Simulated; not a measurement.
Method: DFT PBE, scalar-relativistic, plane waves, PAW. All cells share a 420 eV cutoff and Γ-centred k meshes spaced at most about 0.3 Å⁻¹ (about 0.25 or finer for metals, 2π included). Spin is collinear in cells that carry moments; the others ran without spin or lost their moments.

Each guess is relaxed in cell and atoms at zero pressure, on a coarse mesh first where it starts far from rest and then on a converged one. The steps can't lower the symmetry of the start, but it can rise. Energies are static (0 K, no zero-point motion).

Two unrelaxed guesses for CaSi2N3:

A.

Space group P4/mmm (No. 123). a = 3.758 Å, b = 3.758 Å, c = 7.084 Å, α = 90.00°, β = 90.00°, γ = 90.00°
| atom | site | symmetry | x | y | z |
| --- | --- | --- | --- | --- | --- |
| Ca | 1d | 4/mmm | 0.5000 | 0.5000 | 0.5000 |
| Si | 2h | 4mm | 0.5000 | 0.5000 | 0.2180 |
| N | 1c | 4/mmm | 0.5000 | 0.5000 | 0.0000 |
| N | 1a | 4/mmm | 0.0000 | 0.0000 | 0.0000 |
| N | 1b | 4/mmm | 0.0000 | 0.0000 | 0.5000 |

B.

Space group P6/mmm (No. 191). a = 5.317 Å, b = 5.317 Å, c = 3.221 Å, α = 90.00°, β = 90.00°, γ = 120.00°
```tsv
atom	site	symmetry	x	y	z
Ca	1a	6/mmm	0.0000	0.0000	0.0000
Si	2c	-6m2	0.3333	0.6667	0.0000
N	3g	mmm	0.5000	0.0000	0.5000
```

Task: Do they relax into the same structure? If not, which is lower?

Result: No. B ends lower, by 1.18 eV/atom. A: P4/mmm at 16.7 Å³/atom → P4/mmm at 17.0 Å³/atom; B: P6/mmm at 13.1 Å³/atom → P6/mmm at 10.2 Å³/atom. The shortest distance is 1.67 Å (Si–N) in the end of A and 1.99 Å (Si–N) in the end of B. End of A. Conventional cell: a = 3.238 Å, c = 9.706 Å. Ca is surrounded by 4 N at 2.29 Å; Si has 1 N at 1.67 Å; N on its first site is surrounded by 2 Si at 1.67 Å and 4 N at 2.29 Å; 2 more sites not described. End of B. Conventional cell: a = 5.201 Å, c = 2.605 Å. Ca has 2 Ca at 2.60 Å, 12 N at 2.91 Å and 6 Si at 3.00 Å; Si has 6 N at 1.99 Å, 2 Si at 2.60 Å, 3 Si at 3.00 Å and 3 Ca at 3.00 Å; around N lie 4 Si at 1.99 Å, 6 N at 2.60 Å and 4 Ca at 2.91 Å.

Ends held by symmetry can be saddle points. Neither end is the lowest form computed: that has space group P6/mmm (No. 191) and lies 0.59 eV/atom below the better end. Even the lowest of the cells shown lies +0.06 eV/atom against the elements. In P6/mmm an odd number of electrons in the primitive cell allows no gap without spin; a larger cell or a magnetic state could open one. A magnetic state wasn't ruled out in cells without spin, among them P6/mmm. The magnetic state reached may not be the lowest. Some candidate types were left out of the draw beforehand, so a known form may be missing.
